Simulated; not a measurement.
The calculation used DFT PBE, scalar-relativistic, plane waves, PAW. All cells share a 420 eV cutoff and Γ-centred k meshes spaced about 0.3 Å⁻¹ or finer (0.25 for metals, 2π included). No spin polarisation.

All energies are static (0 K, no zero-point motion).

Two relaxed structures of Ta2SN4:

A.

```
CELL_PARAMETERS angstrom
3.20131 0.00000 0.00000
-0.27628 5.32672 0.00000
-1.50690 -0.77456 5.27968
ATOMIC_POSITIONS crystal
Ta 0.00000 0.00000 0.00000
Ta 0.50000 0.50000 0.00000
S 0.50000 0.00000 0.50000
N 0.40034 0.81049 0.79312
N 0.88340 0.30424 0.79882
N 0.11660 0.69576 0.20118
N 0.59966 0.18951 0.20688
```

B.

```
CELL_PARAMETERS angstrom
5.49663 0.00000 0.00000
0.00000 3.08968 0.00000
-1.62727 0.00000 6.04096
ATOMIC_POSITIONS crystal
Ta 0.50000 0.00000 0.50000
Ta 0.00000 0.50000 0.50000
S 0.00000 0.00000 0.00000
N 0.62842 0.50000 0.33999
N 0.37158 0.50000 0.66001
N 0.89510 0.00000 0.69379
N 0.10490 0.00000 0.30621
```

Question: Which would you expect to be lower, and how large is the difference?

Answer: B is lower, by 76 meV/atom. A has space group P-1 (No. 2), 12.9 Å³/atom and no gap on its mesh; B has space group P2/m (No. 10), 14.7 Å³/atom and no gap. Counting N atoms around S and Ta (those within 1.25 times the shortest such distance or 1.15 times the sum of covalent radii; the shortest distance is added where it is long for a bond), A has Ta 6, S 4 from 2.1 Å and B has Ta 6, S 2. The lower one is the more open, so pressure narrows the difference. In A, Ta on its first site has 6 N at 2.08–2.15 Å, 2 S at 2.80 Å and 6 Ta at 3.04–3.20 Å; S has 4 N at 2.10–2.21 Å and 2 Ta at 2.80 Å; N on its first site is surrounded by 3 Ta at 2.08–2.15 Å and 1 S at 2.10 Å; 2 more sites not described. In B, Ta on its first site is surrounded by 4 N at 2.06 Å, 2 N at 2.19 Å and 6 Ta at 3.09–3.15 Å; S has 2 N at 1.85 Å; N on its first site is surrounded by 3 Ta at 2.03–2.06 Å; 2 more sites not described. Both come from trial cells of a structure search, whose lowest cell (P1, 18.3 Å³/atom) lies 106 meV/atom below the lower of the two.

Spin–orbit coupling, which can matter for Ta, is left out. Trial moments fell under 0.15 μB along the way in P-1 and P2/m; another start might hold them. Cells relaxed within their symmetry can be saddle points. Some types were kept out of the candidates beforehand, so the set may lack a known form.

Wall-clock times with 7 atoms in the input, where recorded: PBE single point (4 runs), 74 to 89 s each; PBE cell relaxation (3 runs), 8.5 to 12 min each. They ran on one thread of Intel Xeon at 2.5 GHz (Skylake/Cascade Lake). Launch command: `dft run input.yaml --threads 1 --pin off --max-ram 2560MiB --backend cpu --events-out ev --progress --plain --runs-dir out`. Each time covers all that its run computed. The hosts were shared, and the program was a development build.
